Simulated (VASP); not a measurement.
# Nb₈As₇: saddle point by the improved dimer method

Nb₈As₇, defect, 15 atoms in the cell. PBE, improved dimer method; PAW potentials Nb_sv, As (PBE set).

Path: a As atom hops into a neighbouring As vacancy; Atoms free in the vibrations (from 0): 1, 2, 5, 6, 11.

## Input

INCAR.step1:
```
ALGO     = Normal         # electronic algorithm
EDIFF    = 1E-7           # SCF threshold, eV
EDIFFG   = -0.005         # ionic threshold
ENCUT    = 300            # plane-wave cutoff, eV
IBRION   = 2              # ionic algorithm
ISIF     = 2              # what is computed and relaxed
ISMEAR   = 1              # smearing method
ISYM     = 0            
KPAR     = 8            
LASPH    = True           # aspherical terms in the spheres
LCHARG   = False          # write CHGCAR
LREAL    = False          # projectors in reciprocal space
LWAVE    = False          # write WAVECAR
NELM     = 100            # most SCF steps
NSW      = 100            # ionic steps
POTIM    = 0.5            # step
PREC     = Accurate       # precision mode
SIGMA    = 0.1            # smearing width, eV
```

INCAR.step2, as INCAR.step1 but for:
```
- EDIFF = 1E-7
- EDIFFG = -0.005
+ EDIFF = 1E-6
+ EDIFFG = -0.02
```

INCAR.step3, as INCAR.step2 but for:
```
- IBRION = 2
- ISIF = 2
- NSW = 100
- POTIM = 0.5
+ IBRION = 44
+ NSW = 600
```

INCAR.step4, as INCAR.step3 but for:
```
- EDIFF = 1E-6
- EDIFFG = -0.02
- IBRION = 44
- NSW = 600
+ EDIFF = 1E-7
+ IBRION = 5
+ NFREE = 2
+ NSW = 1
+ POTIM = 0.015
```

KPOINTS:
```
k-points
0
Gamma
  5 3 4
```

POSCAR.step1:
```
Nb8As7
1.0
   -1.7258500000      1.7258500000      5.8400000000
    3.4517000000     -3.4517000000     11.6800000000
    3.4517000000      3.4517000000    -11.6800000000
Nb As
8 7
Direct
    0.5000000000      0.0000000000      0.2500000000
    0.5000000000      0.0000000000      0.7500000000
    0.5000000000      0.5000000000      0.2500000000
    0.5000000000      0.5000000000      0.7500000000
    0.7500000000      0.3750000000      0.0000000000
    0.7500000000      0.3750000000      0.5000000000
    0.7500000000      0.8750000000      0.0000000000
    0.7500000000      0.8750000000      0.5000000000
    0.9160000000      0.2080000000      0.7500000000
    0.9160000000      0.7080000000      0.2500000000
    0.9160000000      0.7080000000      0.7500000000
    0.1660000000      0.0830000000      0.0000000000
    0.1660000000      0.0830000000      0.5000000000
    0.1660000000      0.5830000000      0.0000000000
    0.1660000000      0.5830000000      0.5000000000
```

POSCAR.step2:
```
Nb8As7
1.0
   -1.7258500000      1.7258500000      5.8400000000
    3.4517000000     -3.4517000000     11.6800000000
    3.4517000000      3.4517000000    -11.6800000000
Nb As
8 7
Direct
    0.5000000000      0.0000000000      0.2500000000
    0.5000000000      0.0000000000      0.7500000000
    0.5000000000      0.5000000000      0.2500000000
    0.5000000000      0.5000000000      0.7500000000
    0.7500000000      0.3750000000      0.0000000000
    0.7500000000      0.3750000000      0.5000000000
    0.7500000000      0.8750000000      0.0000000000
    0.7500000000      0.8750000000      0.5000000000
    0.9160000000      0.2080000000      0.7500000000
    0.9160000000      0.7080000000      0.2500000000
    0.9160000000      0.7080000000      0.7500000000
    0.9160000000      0.2080000000      0.2500000000
    0.1660000000      0.0830000000      0.5000000000
    0.1660000000      0.5830000000      0.0000000000
    0.1660000000      0.5830000000      0.5000000000
```

POSCAR.step3:
```
Nb8As7                                  
1.0
   -1.7258500000      1.7258500000      5.8400000000
    3.4517000000     -3.4517000000     11.6800000000
    3.4517000000      3.4517000000    -11.6800000000
Nb As
8 7
Direct
    0.4616672256      1.0020489444      0.2396555386
    0.4709674236      0.9947702488      0.7401904129
    0.4728796778      0.4924886028      0.2385923515
    0.4686451642      0.5037079143      0.7500827603
    0.7127748737      0.3686087209      0.9872004956
    0.7511862217      0.3909472372      0.5290815850
    0.7470968877      0.8468613193      0.9840984185
    0.7173359208      0.8719277683      0.4923677761
    0.8867575485      0.2057270001      0.7351927564
    0.8917606528      0.7043711518      0.2397155897
    0.8939351597      0.7083363123      0.7431698038
    0.4933556512      0.1452022078      0.0990107190
    0.1466874864      0.0703823629      0.4863057037
    0.1495043003      0.5738993610     -0.0095468832
    0.1352570251      0.5748118826      0.4843675370

    0.0030884258     -0.0246565126     -0.0529956865
    0.0029312213     -0.0462038477     -0.0523310278
   -0.0005038654     -0.0393247661     -0.0495536550
   -0.0039147775     -0.0331641742     -0.0550927930
   -0.0038944360     -0.0358120440     -0.0693388612
   -0.0112612816     -0.0319585958     -0.0672427571
    0.0114143494     -0.0311275335     -0.0669336164
    0.0022117876     -0.0400077172     -0.0644208707
    0.0025463469     -0.0290415512     -0.0731443826
   -0.0025472889     -0.0367974617     -0.0727745363
    0.0081723651     -0.0346834286     -0.0536731471
   -0.0142429713      0.4804808231      0.8368547777
    0.0015443465     -0.0269654340     -0.0668359847
   -0.0014909419     -0.0381370634     -0.0466235104
    0.0059467198     -0.0326006933     -0.0458939489
```

POSCAR.step4:
```
Nb8As7
1.0
   -1.7258500000      1.7258500000      5.8400000000
    3.4517000000     -3.4517000000     11.6800000000
    3.4517000000      3.4517000000    -11.6800000000
Nb As
8 7
Selective dynamics
Direct
    0.4481142372      0.9837159416      0.2084264960  F F F
    0.4613064973      0.9932985662      0.7407533290  T T T
    0.4624951943      0.4923853006      0.2394418611  T T T
    0.4753082872      0.5094302026      0.7573795410  F F F
    0.7457138001      0.3588912347      0.9922721161  F F F
    0.7618778216      0.3768344329      0.5227886984  T T T
    0.7385911163      0.8557288461      0.9972622798  T T T
    0.7559451982      0.8791418917      0.5199107380  F F F
    0.8203528316      0.2007454577      0.6963433227  F F F
    0.8833590089      0.7078683069      0.2455324581  F F F
    0.8769098766      0.7055904741      0.7402849005  F F F
    0.4957041330      0.1669527125      0.0801766340  T T T
    0.1541847673      0.0755724444      0.4989672605  F F F
    0.1792375441      0.5799266593      0.0133867848  F F F
    0.1407109054      0.5680085631      0.4865581449  F F F
```

POSCAR.step5:
```
Nb8As7
1.0
   -1.7258500000      1.7258500000      5.8400000000
    3.4517000000     -3.4517000000     11.6800000000
    3.4517000000      3.4517000000    -11.6800000000
Nb As
8 7
Selective dynamics
Direct
    0.4945439404      0.9982329112      0.2472846931  F F F
    0.5027954890      0.9982797853      0.7501862321  T T T
    0.5008973426      0.4986727601      0.2525634330  T T T
    0.4943609070      0.5000003283      0.7503095958  F F F
    0.7494387704      0.3744453269      0.9997463953  F F F
    0.7513363789      0.3791739468      0.5032008107  T T T
    0.7485240939      0.8717346644      0.9959302289  T T T
    0.7492962635      0.8742550705      0.5006719763  F F F
    0.9181955514      0.2077467263      0.7487144770  F F F
    0.9191081462      0.7103922988      0.2514255462  F F F
    0.9178813493      0.7104479118      0.7518631469  F F F
    0.1774319568      0.0866048569      0.0065901935  T T T
    0.1586077769      0.0841431747      0.4939917754  F F F
    0.1651314087      0.5827332077      0.0004606272  F F F
    0.1644506249      0.5791370304      0.4970608685  F F F
```

Commands (each step's output is kept before the next begins):
```
cat potpaw_PBE.64/Nb_sv/POTCAR potpaw_PBE.64/As/POTCAR > POTCAR
cp INCAR.step1 INCAR
cp POSCAR.step1 POSCAR
mpirun -np 8 vasp_std > vasp.out
cp INCAR.step2 INCAR
cp POSCAR.step2 POSCAR
mpirun -np 8 vasp_std > vasp.out
# the block under the positions in POSCAR is the starting axis: the straight line between the two relaxed ends
cp INCAR.step3 INCAR
cp POSCAR.step3 POSCAR
mpirun -np 8 vasp_std > vasp.out
# POSCAR: the saddle point
cp INCAR.step4 INCAR
cp POSCAR.step4 POSCAR
mpirun -np 8 vasp_std > vasp.out
# POSCAR: the relaxed minimum
cp POSCAR.step5 POSCAR
mpirun -np 8 vasp_std > vasp.out
```

## Result

- Barrier (eV): 2.088
- Barrier with zero-point energies (eV): 2.079
- Imaginary frequency (cm⁻¹): 78
- Imaginary modes at the saddle: 1
- Attempt frequency (THz): 6.3
- Force evaluations of the dimer: 93
- Largest force left (eV/Å): 0.0178

Vibrations (cm⁻¹; a negative value is imaginary):

| Mode | Minimum | Saddle |
|---|---|---|
| 1 | 262 | 315 |
| 2 | 238 | 307 |
| 3 | 222 | 234 |
| 4 | 216 | 214 |
| 5 | 212 | 203 |
| 6 | 206 | 192 |
| 7 | 200 | 190 |
| 8 | 197 | 186 |
| 9 | 189 | 182 |
| 10 | 168 | 149 |
| 11 | 161 | 146 |
| 12 | 158 | 138 |
| 13 | 150 | 130 |
| 14 | 142 | 121 |
| 15 | 132 | -78 |

Harmonic rate, classical:

| Temperature (K) | Jumps per second |
|---|---|
| 300 | 5.1e-23 |
| 600 | 1.8e-05 |
| 900 | 13 |

The cell is NbAs (16 atoms) with one As atom missing.

Limits: the cell holds 15 atoms, so the vacancy or interstitial meets its own images and the barrier isn't that of a lone defect; the attempt frequency counts five atoms alone, the hopping one and four around it, while all others are held.

VASP 6.6.1 took 8957 s on 8 cores (AMD EPYC 9R45 (Zen 5)), a shared host.
